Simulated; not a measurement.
Li₂H₅Ir (Amm2) at 2 levels of theory

One geometry, relaxed with PBE; plane waves with PAW potentials, scalar-relativistic. No spin polarisation. Gaps are the least over mesh and band path; pressure is positive in compression.

```cif
data_structure
_symmetry_space_group_name_H-M 'Amm2'
_symmetry_Int_Tables_number 38
_cell_length_a 4.8102
_cell_length_b 3.0812
_cell_length_c 9.7995
_cell_angle_alpha 90.000
_cell_angle_beta 90.000
_cell_angle_gamma 90.000
_cell_volume 145.24
loop_
_atom_site_label
_atom_site_type_symbol
_atom_site_symmetry_multiplicity
_atom_site_Wyckoff_symbol
_atom_site_fract_x
_atom_site_fract_y
_atom_site_fract_z
_atom_site_occupancy
Li1 Li 2 b 0.50000 0.50000 0.26452 1
Li2 Li 2 a 0.00000 0.50000 0.04444 1
H1 H 2 b 0.50000 0.00000 0.46483 1
H2 H 4 c 0.24235 0.50000 0.42731 1
H3 H 4 c 0.74456 0.00000 0.16456 1
Ir1 Ir 2 b 0.50000 0.00000 0.04108 1
```

```
level  cutoff (eV)   k mesh  gap (eV)  pressure (GPa)
  PBE          420  6×10×10      1.77             0.0
```

Problem. What comes out on the same cell with r2SCAN?

Solution.
```json
{"level": "r2SCAN", "cutoff (eV)": "500", "k mesh": "6×10×10", "gap (eV)": "2.13", "pressure (GPa)": "-1.8"}
```

Spin-orbit coupling matters for the bands of heavy elements and is left out.

The cell was found from a structure generator's guess, not taken from experiment.

Wall time of the runs with 8 atoms in the input, where recorded: PBE cell relaxation, 7.7 s; PBE single point, 50 s; r2SCAN single point, 76 s. They ran on 4 threads of AMD EPYC 7R43 (Zen 3). The times give a sense of scale, and aren't a controlled comparison. The hosts were shared with other jobs. The program was a development build.
